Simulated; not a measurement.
Input

```yaml
crystal:
  lattice:
    - [-2.8994216605, 2.9008009606, 1.5581694818]
    - [2.9008009606, -2.8994216605, 1.5581694818]
    - [2.8985835788, 2.8985835788, -1.5556411493]
  atoms:
    - { symbol: Sn, position: [1.64062e-05, 0.9999835938, 0.0] }
    - { symbol: Sn, position: [0.7499835938, 0.2500164062, 0.5] }
hamiltonian:
  xc: lda
  pseudopotentials:
    kind: paw
    paw:
      Sn: "pseudopotentials/Sn.paw"
basis:
  ecutwfc: 420
  fft_grid_basis: typed
kpoints:
  mp_grid: { grid: [11, 11, 8], shift: [0, 0, 0] }
magnetization:
  spin_polarized: false
scf:
  occupations: { method: fermi_dirac, width: 0.2 }
  lower_state_search: "off"
output:
  stress: true
```

Output

```
Warning: the record states the generating functional pbe (its physics header spells it `PBE`), which answers neither for hamiltonian.xc's functional nor for the lda family's — results may be inconsistent (PPs are generated against a specific XC)
band count auto-derived: 19 (N_el = 28.0; filled up to band 14; 18 by the electrons, moments and atoms)
Engine: dft, x86_64-unknown-linux-gnu
Pseudopotentials: kind: paw
Pseudopotential: Sn, paw, valence charge 14, recommended cutoff 420 eV (normal) 
Functional definition: SPW92
  exchange = slater_x
  correlation = pw_c
Crystal: 2 atoms, lattice volume = 52.406 Å³
Basis set: ecut = 420 eV, 1033 PW (Γ)
Bands: 19, of which v1, the nominal top of the filled ones, is band 14 counted from 1 (13 counted from 0)
Symmetry: 4 space group operations
Space group: C2/c (ITA 15), of the structure as read, at distance tolerance 3.7e-5 Å
k-points: 270 of 968
Non-local potential: Sn, projectors of the file, l = 0: 2, l = 1: 2, l = 2: 2, l = 3: 2
PAW form: soft (Blöchl's): semilocal exchange-correlation on the pseudo side does not see the compensation charge
PAW frozen core: Sn, regenerated for the run's functional, and the local potential with it (the file was generated under x = pbe(κ = 0.804, μ = 0.2195149727645171), c = pbe(β = 0.06672455060314922))
PAW one-centre angular grid: Sn, 590 points (default); XC on 64 Gauss nodes
Initial density: superposition of atomic densities (neutral atoms: chi_scale 0, normalization atom), corrected by the library's trained network
Initial wavefunctions: pseudopotential atomic-orbital guess
Functional: x = slater, c = lda
SCF iter   1: F=—  HF=-11759.140130 eV  |F-HF|=—  |Δ(HF+E_count)|=         —  Δρ=6.79e-3  dr2=1.06e-2  ethr=1.77e-3  ⟨swp⟩=5.5  Hψ=25239  notcnv=0
SCF iter   2: F=—  HF=-11759.134208 eV  |F-HF|=—  |Δ(HF+E_count)|=   5.92e-3  Δρ=3.66e-3  dr2=3.22e-3  ethr=3.80e-5  ⟨swp⟩=1.5  Hψ=7669  notcnv=0
SCF iter   3: F=—  HF=-11759.133107 eV  |F-HF|=—  |Δ(HF+E_count)|=   1.10e-3  Δρ=5.03e-4  dr2=1.85e-4  ethr=1.15e-5  ⟨swp⟩=2.0  Hψ=7830  notcnv=0
SCF iter   4: F=—  HF=-11759.133064 eV  |F-HF|=—  |Δ(HF+E_count)|=   4.22e-5  Δρ=4.69e-4  dr2=5.62e-5  ethr=6.62e-7  ⟨swp⟩=2.0  Hψ=8945  notcnv=0
SCF iter   5: F=—  HF=-11759.133022 eV  |F-HF|=—  |Δ(HF+E_count)|=   4.29e-5  Δρ=5.91e-5  dr2=2.63e-6  ethr=2.01e-7  ⟨swp⟩=2.0  Hψ=8672  notcnv=0
SCF iter   6: F=—  HF=-11759.133021 eV  |F-HF|=—  |Δ(HF+E_count)|=   1.53e-7  Δρ=3.93e-5  dr2=1.04e-6  ethr=9.40e-9  ⟨swp⟩=2.0  Hψ=8733  notcnv=0
SCF iter   7: F=-11759.133021 eV  HF=-11759.133021 eV  |F-HF|=4.18e-8  |Δ(HF+E_count)|=   5.09e-7  Δρ=8.71e-6  dr2=3.85e-8  ethr=3.57e-10  ⟨swp⟩=3.3  Hψ=20801  notcnv=0
SCF 1 converged in 7 iterations: F = -11759.133021 eV  dr2 = 3.85e-8
SCF converged after 7 iterations
Free energy (F): -11759.133021 eV
Harris-Foulkes:  -11759.133021 eV  (|F-HF|=4.18e-8)
Internal energy: -11759.013088 eV  (E = F + TS)
E sigma→0 (E₀):  -11759.073054 eV
Entropy (-TS):   -0.119933 eV (-59.967 meV/atom)
Fermi energy:    10.905474 eV
--- Per-component energies (eV) ---
  E_band       = -157.806223
  E_kinetic    = 377.015204
  E_local      = -1662.584830  (includes V_loc(G=0)·N_el)
  E_nonlocal   = -56.024378
  E_hartree    = 1045.838973
  E_xc         = -759.014038
  E_vxc        = -198.425362  (∫ρ·V_xc dr)
  E_paw        = -7989.211921  (= ΣΔE_a)
  E_vpaw       = -709.452146  (= ΣTr[D̂ρ^β])
  E_aug_tail   = -0.000001  (compensation charges beyond the density's cutoff)
  E_ewald      = -2715.881892
  E_core_change = 0.849796  (= ΣΔE_core)
  E_smearing   = -0.119933  (= −TS)
  E_closure    = 0.000000  (closes the sum)
  Σ components = -11759.133021   (vs F -11759.133021, Δ=0.00e0)
--- Stress (GPa, compression-positive) ---
        0.148281       0.011915      -0.009734
        0.011915       0.148281      -0.009734
       -0.009734      -0.009734       0.175691
  P = ⅓ Tr σ = 0.1574 GPa (1.574 kbar)
```

Launched by

```sh
dft run input.yaml --threads 2 --pin off --max-ram 5120MiB --backend cpu --events-out ev --progress --plain --runs-dir out
```

On 2 threads of Intel(R) Xeon(R) 6975P-C (Granite Rapids) (shared host) this took about 4.5 s of wall time and 8.2 s of CPU time, with 0.52 GiB at the peak.
